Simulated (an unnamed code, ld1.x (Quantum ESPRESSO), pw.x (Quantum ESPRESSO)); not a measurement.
## Equation-of-state test of one RRKJ potential (Si (Z = 14))

ld1.x (Quantum ESPRESSO) 7.5 input, shortened:

```
&input
   title='Si', zed=14., rel=1, dft='PBE', iswitch=3,
   config='[Ne] 3s2 3p2 3d-2'
 /
 &inputp
   pseudotype=2, tm=.false., rho0=0.01, lloc=2,
   nlcc=.true., new_core_ps=.true., rcore=1.00
 /
3
3S  1  0   2.00   0.00  1.45  1.45  0.0
3P  2  1   2.00   0.00  1.85  1.85  0.0
3D  3  2  -2.00   0.25  1.70  1.70  0.0
 &test
   configts(1)='3s2 3p2'
 /
```

Atomic tests: cutoffs needed: 15 Ry and 40 Ry (the cutoffs (Ry, on a coarse ladder) from which the occupation-weighted sum of valence levels, in a spherical-Bessel basis at the reference potential, stays within 10 and 1 mRy of its value at 400 Ry); ghost test: no extra level below or beside the all-electron valence levels (s, p, d, f tested) (spherical-Bessel basis up to 400 Ry, 20 bohr box); largest excitation error: +100 meV (all-electron minus pseudo) for 3s1 3p0, out of 7 test configurations.

Crystal test: sc Si in pw.x 7.5, no spin, 13³ k-points, Fermi–Dirac smearing 0.01 Ry, cutoffs 50/200 Ry. The reference is all-electron LAPW (unnamed code) with the same functional, mesh and smearing; V0 and B0 come from Birch–Murnaghan fits to the pressures at five volumes. Errors are pseudo minus all-electron; Δ is the rms difference of the E(V) curves that follow from these fits, minima aligned, over ±6 % about the mean V0. Mesh and smearing are coarse, so the numbers serve the comparison and aren't converged zero-temperature values; the lattice is a test structure that the element need not adopt.

```
V (Å³/atom)  P all-electron (GPa)  P pseudo (GPa)
     15.506                  5.60            4.74
     15.914                  2.57            1.79
     16.322                 -0.08           -0.79
     16.730                 -2.40           -3.04
     17.138                 -4.42           -5.01
```

All-electron: a0 = 2.536 Å (V0 = 16.31 Å³/atom), B0 = 99.3 GPa.

Pseudopotential: mean pressure error (GPa): -0.72; a0 (Å): 2.530; a0 error (%): -0.24; B0 error (%): +0.5; Δ (meV/atom): 2.6.

Question: At the middle volume, how do free energy and pressure move when the wave cutoff is lowered (ecutrho kept at four times it)?

Answer:

```csv
cutoff (Ry),shift of F (meV/atom),shift of P (GPa)
22,+77.1,-0.37
30,+32.2,-0.83
40,+3.3,-0.23
```

The run at the middle volume (84 k-points, 6 iterations) took about 4.9 s on one core of a shared host (Neoverse-V1, 32 threads, 247 GiB, load 15).
